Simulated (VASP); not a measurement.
# MgSe (P6_3mc) in VASP: notebook, part 2 of 2

VASP 6.6.1. Earlier steps stand in the parts before.

## 3. Single point, PBE

File INCAR:

```
ALGO = Fast ; EDIFF = 1E-7
ENCUT = 520 ; GGA = PE
ISIF = 2 ; ISMEAR = 0
KPAR = 8 ; LASPH = T
LCHARG = F ; LREAL = F
LWAVE = F ; NELM = 100
PREC = Accurate ; SIGMA = 0.02
```

File KPOINTS:

```
k-points
0
Gamma
  6 6 4
```

File POSCAR:

```
MgSe
1.0
    4.2533280000      0.0000000000      0.0000000000
   -2.1266640000      3.6834900000      0.0000000000
    0.0000000000      0.0000000000      6.8678500000
Mg Se
2 2
Direct
    0.6666670000      0.3333330000      0.4983160000
    0.3333330000      0.6666670000      0.9983160000
    0.6666670000      0.3333330000      0.8768460000
    0.3333330000      0.6666670000      0.3768460000
```

Potentials or basis: VASP PAW PBE potentials, release 64 (Mg, Se).

Launch:

```console
> cat potpaw_PBE.64/Mg/POTCAR potpaw_PBE.64/Se/POTCAR > POTCAR
> mpirun -np 8 vasp_std > vasp.out
```

OUTCAR:

```text
EDIFF = 1E-7
   ENCUT = 520
   GGA = PE
   ISIF = 2
   ISMEAR = 0
   LASPH = T
   LREAL = F
   NELM = 100
   PREC = Accurate

 ion  position               nearest neighbor table
   1  0.667  0.333  0.498-   4 2.59   4 2.59   4 2.59   3 2.60
   2  0.333  0.667  0.998-   3 2.59   3 2.59   3 2.59   4 2.60
   3  0.667  0.333  0.877-   2 2.59   2 2.59   2 2.59   1 2.60
   4  0.333  0.667  0.377-   1 2.59   1 2.59   1 2.59   2 2.60

  LATTYP: Found a hexagonal cell.
 ALAT       =     4.2533280000
 C/A-ratio  =     1.6147003006

  Lattice vectors:

 A1 = (   4.2533280000,   0.0000000000,   0.0000000000)
 A2 = (  -2.1266640000,   3.6834900000,   0.0000000000)
 A3 = (   0.0000000000,   0.0000000000,   6.8678500000)

Analysis of symmetry for initial positions (statically):
=====================================================================
 Subroutine PRICEL returns:
 Original cell was already a primitive cell.

 Routine SETGRP: Setting up the symmetry group for a
 hexagonal supercell.

 Subroutine GETGRP returns: Found 12 space group operations
 (whereof  6 operations were pure point group operations)
 out of a pool of 24 trial point group operations.

The static configuration has the point symmetry C_3v.
 The point group associated with its full space group is C_6v.

Analysis of symmetry for dynamics (positions and initial velocities):
=====================================================================
 Subroutine PRICEL returns:
 Original cell was already a primitive cell.

 Routine SETGRP: Setting up the symmetry group for a
 hexagonal supercell.

 Subroutine GETGRP returns: Found 12 space group operations
 (whereof  6 operations were pure point group operations)
 out of a pool of 24 trial point group operations.

The dynamic configuration has the point symmetry C_3v.
 The point group associated with its full space group is C_6v.

 Subroutine INISYM returns: Found 12 space group operations
 (whereof  6 operations are pure point group operations),
 and found     1 'primitive' translations

----------------------------------------------------------------------------------------

                                     Primitive cell

  volume of cell :     107.5992

  direct lattice vectors                    reciprocal lattice vectors
     4.253328000  0.000000000  0.000000000     0.235110013  0.135740833  0.000000000
    -2.126664000  3.683490000  0.000000000     0.000000000  0.271481665  0.000000000
     0.000000000  0.000000000  6.867850000     0.000000000  0.000000000  0.145605976

  length of vectors
     4.253328000  4.253327915  6.867850000     0.271481660  0.271481665  0.145605976

  position of ions in fractional coordinates (direct lattice)
     0.666667000  0.333333000  0.498316000
     0.333333000  0.666667000  0.998316000
     0.666667000  0.333333000  0.876846000
     0.333333000  0.666667000  0.376846000

  ion indices of the primitive-cell ions
   primitive index   ion index
                 1           1
                 2           2
                 3           3
                 4           4

[... 51 lines left out ...]
   total plane-waves  NPLWV =  55296
   dimension x,y,z NGX =    32 NGY =   32 NGZ =   54
   dimension x,y,z NGXF=    64 NGYF=   64 NGZF=  108
   ions per type =               2   2
   NGX,Y,Z   is equivalent  to a cutoff of  12.51, 12.51, 13.07 a.u.
   NGXF,Y,Z  is equivalent  to a cutoff of  25.02, 25.02, 26.14 a.u.
 SYSTEM =  unknown system
   PREC   = accura    normal or accurate (medium, high low for compatibility)
   ISTART =      0    job   : 0-new  1-cont  2-samecut
   ICHARG =      2    charge: 1-file 2-atom 10-const
   ISPIN  =      1    spin polarized calculation?
   LNONCOLLINEAR =      F non collinear calculations
   LSORBIT =      F    spin-orbit coupling
   LASPH  =      T    aspherical Exc in radial PAW
   ENCUT  =  520.0 eV  38.22 Ry    6.18 a.u.   7.91  7.91 12.77*2*pi/ulx,y,z
   NELM   =    100;   NELMIN=  2; NELMDL= -5     # of ELM steps
   EDIFF  = 0.1E-06   stopping-criterion for ELM
   LREAL  =      F    real-space projection
   EDIFFG = 0.1E-05   stopping-criterion for IOM
   NSW    =      0    number of steps for IOM
   IBRION =     -1    ionic relax: 0-MD 1-quasi-New 2-CG
   NFREE  =      0    steps in history (QN), initial steepest desc. (CG)
   ISIF   =      2    stress and relaxation
   ISYM   =      2    0-nonsym 1-usesym 2-fastsym
   POTIM  = 0.5000    time-step for ionic-motion
   TEBEG  =    0.0;   TEEND  =   0.0 temperature during run
   PSTRESS=    0.0 pullay stress
   NELECT =      16.0000    total number of electrons
   NUPDOWN=      -1.0000    fix difference up-down
   EMIN   =  10.00;   EMAX   =-10.00  energy-range for DOS
   EFERMI =   0.00;   METHOD = LEGACY
   ISMEAR =     0;   SIGMA  =   0.02  broadening in eV -4-tet -1-fermi 0-gaus
   EFERMI_NEDOS =   21; number of points for ismear=-14 and -15
   IALGO  =     68    algorithm
   IMIX   =      4    mixing-type and parameters
     AMIX     =   0.40;   BMIX     =  1.00
     AMIX_MAG =   1.60;   BMIX_MAG =  1.00
  volume/ion in A,a.u.               =      26.90       181.53
  Fermi-wavevector in a.u.,A,eV,Ry     =   0.867318  1.638994 10.234857  0.752241
  Thomas-Fermi vector in A             =   1.985835
   LORBIT       =      0    0 simple, 1 ext, 2 COOP (PROOUT), +10 PAW based schemes
   GGA     = PE    functional components
   LHFCALC =     F    Hartree Fock is set to
   AEXX    =    0.0000 exact exchange contribution
   IVDW    =     0    specifies the selected vdW correction
   LEPSILON=     F    determine dielectric tensor
   LRPA    =     F    only Hartree local field effects (RPA)
 non-spin polarized calculation
 RMM-DIIS sequential band-by-band and
 Gauss-broadening in eV      SIGMA  =   0.02
  energy-cutoff  :      520.00
  volume of cell :      107.60
 maximum number of plane-waves:      2913
 NGX is ok and might be reduce to    32
   NGX = 15   NGY = 15   NGZ = 25

 number of electron      15.9999999 magnetization

 Free energy of the ion-electron system (eV)
  ---------------------------------------------------
  ext. energy  EPLUGINS =         0.00000000
  ---------------------------------------------------
  free energy    TOTEN  =       -15.05947063 eV

  energy without entropy =      -15.05947063  energy(sigma->0) =      -15.05947063

 E-fermi :   0.7057     XC(G=0):  -8.0871

 val. band max:        0.5974716130   @ k =   0.0000   0.0000   0.0000
 cond. band min:       3.1565087022   @ k =   0.0000   0.0000   0.0000
 fundamental gap:      2.5590370891
 Fermi energy:         0.7057305050

 k-point     1 :       0.0000    0.0000    0.0000
  band No.  band energies     occupation
      1     -11.0002      2.00000
      2     -10.4513      2.00000
      3      -2.5739      2.00000
      4       0.1078      2.00000
      5       0.1078      2.00000
      6       0.5362      2.00000
      7       0.5362      2.00000
      8       0.5975      2.00000
      9       3.1565      0.00000
     10       4.4491      0.00000
     11       7.3466      0.00000
     12       7.3466      0.00000
[... 286 lines left out ...]
 k-point    21 :       0.3333    0.3333    0.5000
  band No.  band energies     occupation
      1     -10.3404      2.00000
      2     -10.3404      2.00000
      3      -2.1951      2.00000
      4      -2.1951      2.00000
      5      -1.3054      2.00000
      6      -1.3054      2.00000
      7       0.0508      2.00000
      8       0.0508      2.00000
      9       5.5719      0.00000
     10       5.5719      0.00000
     11       6.5680      0.00000
     12       6.5680      0.00000

------------------------ aborting loop because EDIFF is reached ----------------------------------------

  FORCE on cell =-STRESS in cart. coord.  units (eV):
  Direction    XX          YY          ZZ          XY          YZ          ZX
  --------------------------------------------------------------------------------------
  -------------------------------------------------------------------------------------
  Total        0.0119194      0.0119194     -0.0134789      0.0000000      0.0000000      0.0000000
  in kB        0.1774822      0.1774822     -0.2007033      0.0000000      0.0000000      0.0000000
  external PRESSURE =       0.0514204 kB  Pullay stress =       0.0000000 kB

 VOLUME and BASIS-vectors are now :
 -----------------------------------------------------------------------------
  energy-cutoff  :      520.00
  volume of cell :      107.60
      direct lattice vectors                 reciprocal lattice vectors
     4.253328000  0.000000000  0.000000000     0.235110013  0.135740833  0.000000000
    -2.126664000  3.683490000  0.000000000     0.000000000  0.271481665  0.000000000
     0.000000000  0.000000000  6.867850000     0.000000000  0.000000000  0.145605976

 POSITION                                       TOTAL-FORCE (eV/Angst)
 -----------------------------------------------------------------------------------
      2.12667      1.22783      3.42236         0.000000     -0.000000     -0.003724
     -0.00000      2.45566      6.85628        -0.000000     -0.000000     -0.003724
      2.12667      1.22783      6.02205         0.000000     -0.000000      0.003724
     -0.00000      2.45566      2.58812        -0.000000      0.000000      0.003724
 -----------------------------------------------------------------------------------
    total drift:                               -0.000755      0.000436     -0.000087

  FREE ENERGIE OF THE ION-ELECTRON SYSTEM (eV)
  ---------------------------------------------------
  free  energy   TOTEN  =       -15.0594706269 eV

  energy  without entropy=      -15.0594706269  energy(sigma->0) =      -15.05947063
```

It took 8.2 s on 8 MPI ranks of Intel Xeon Platinum 8559C (Emerald Rapids), shared host; peak memory 0.24 GiB.

Results:

```
Free energy            : -15.0595 eV
Pressure               : 0.0 GPa
Largest force          : 0.004 eV/Å
Band gap on the k mesh : 2.56 eV, direct
```

Forces in eV/Å, atoms in the order of the input:
```
Mg   0.000  0.000 -0.004
Mg   0.000  0.000 -0.004
Se   0.000  0.000  0.004
Se   0.000  0.000  0.004
```

Levels at points of the mesh, in eV from the valence-band top:
| k point | band 4 | band 5 | band 6 | band 7 | band 8 | band 9 | band 10 | band 11 | band 12 |
| --- | --- | --- | --- | --- | --- | --- | --- | --- | --- |
| (0.00, 0.00, 0.00) | -0.49 | -0.49 | -0.06 | -0.06 | 0.00 | 2.56 | 3.85 | 6.75 | 6.75 |
| (0.50, 0.00, 0.00) | -2.47 | -1.87 | -1.18 | -0.92 | -0.42 | 4.17 | 4.63 | 5.11 | 6.84 |
| (0.00, 0.00, 0.50) | -1.96 | -0.28 | -0.28 | -0.28 | -0.28 | 4.08 | 4.08 | 6.89 | 6.89 |
| (0.50, 0.00, 0.50) | -3.06 | -0.84 | -0.84 | -0.82 | -0.82 | 4.03 | 4.03 | 5.55 | 5.55 |

## 4. Single point, HSE06

POSCAR is that of step 3.

File INCAR.step1:

```
ALGO = Normal ; EDIFF = 1E-5
ENCUT = 520 ; GGA = PE
ISIF = 2 ; ISMEAR = 0
KPAR = 8 ; LASPH = T
LCHARG = F ; LREAL = F
LWAVE = T ; NELM = 40
PREC = Accurate ; SIGMA = 0.02
```

File INCAR.step2:

```
ALGO = Normal ; EDIFF = 1E-5
ENCUT = 520 ; GGA = PE
HFSCREEN = 0.2 ; ISIF = 2
ISMEAR = 0 ; ISTART = 1
KPAR = 8 ; LASPH = T
LCHARG = F ; LHFCALC = T
LREAL = F ; LWAVE = F
NELM = 40 ; PREC = Accurate
PRECFOCK = Fast ; SIGMA = 0.02
```

KPOINTS is that of step 3.

Launch:

```console
> cat potpaw_PBE.64/Mg/POTCAR potpaw_PBE.64/Se/POTCAR > POTCAR
> cp INCAR.step1 INCAR
> mpirun -np 8 vasp_std > vasp.out
> cp INCAR.step2 INCAR
> mpirun -np 8 vasp_std > vasp.out
```

Wall time 2.1 min (8 MPI ranks of Intel Xeon Platinum 8559C (Emerald Rapids), shared host); peak memory 0.35 GiB.

It converged, with:

- Free energy: -17.6372 eV
- Pressure: -1.1 GPa
- Band gap on the k mesh: 3.54 eV, direct

Forces on the atoms (eV/Å):
```
Mg   0.000  0.000 -0.003
Mg   0.000  0.000 -0.003
Se   0.000  0.000  0.003
Se   0.000  0.000  0.003
```

Levels at points of the mesh, in eV from the valence-band top:
| k point | band 5 | band 6 | band 7 | band 8 | band 9 | band 10 | band 11 | band 12 |
| --- | --- | --- | --- | --- | --- | --- | --- | --- |
| (0.00, 0.00, 0.00) | -0.54 | -0.06 | -0.06 | 0.00 | 3.54 | 4.86 | 7.84 | 7.84 |
| (0.50, 0.00, 0.00) | -2.02 | -1.28 | -0.98 | -0.46 | 5.12 | 5.63 | 6.11 | 7.91 |
| (0.00, 0.00, 0.50) | -0.31 | -0.31 | -0.31 | -0.31 | 5.10 | 5.10 | 7.99 | 7.99 |
| (0.50, 0.00, 0.50) | -0.91 | -0.91 | -0.88 | -0.88 | 4.98 | 4.98 | 6.58 | 6.58 |

Caveat: the PAW data sets were made with another functional, which shifts forces and pressure a little.

## 5. Summary

```tsv
level	k mesh	smearing	further INCAR settings	grid for exact exchange (PRECFOCK)	screening parameter	gap on the mesh (eV)	pressure (GPa)
PBE	8 × 8 × 4	gaussian 0.03 eV	ALGO = Fast; EDIFF = 1e-07	-	-	2.56	0.0
PBE	6 × 6 × 4	gaussian 0.02 eV	ALGO = Fast; EDIFF = 1e-07	-	-	2.56	0.0
HSE06	6 × 6 × 4	gaussian 0.02 eV	ALGO = Normal; EDIFF = 1e-05	Fast	0.2 1/A	3.54	-1.1
```

Alike in all rows: task single point; potentials or basis VASP PAW PBE potentials, release 64 (Mg, Se); no spin polarisation; cell as given; cutoff (eV) 520.

On the cell as given the gap runs from 2.56 eV (PBE) to 3.54 eV (HSE06); the meshes differ, which moves gaps too. The pressure there spans -1.1 GPa (HSE06) to 0.0 GPa (PBE); a positive pressure means that this level wants a larger cell, a negative one a smaller.

Caveats: the PAW data sets were made with another functional, which shifts forces and pressure a little (some runs).

Absolute energies hang on the potentials; compare differences alone.
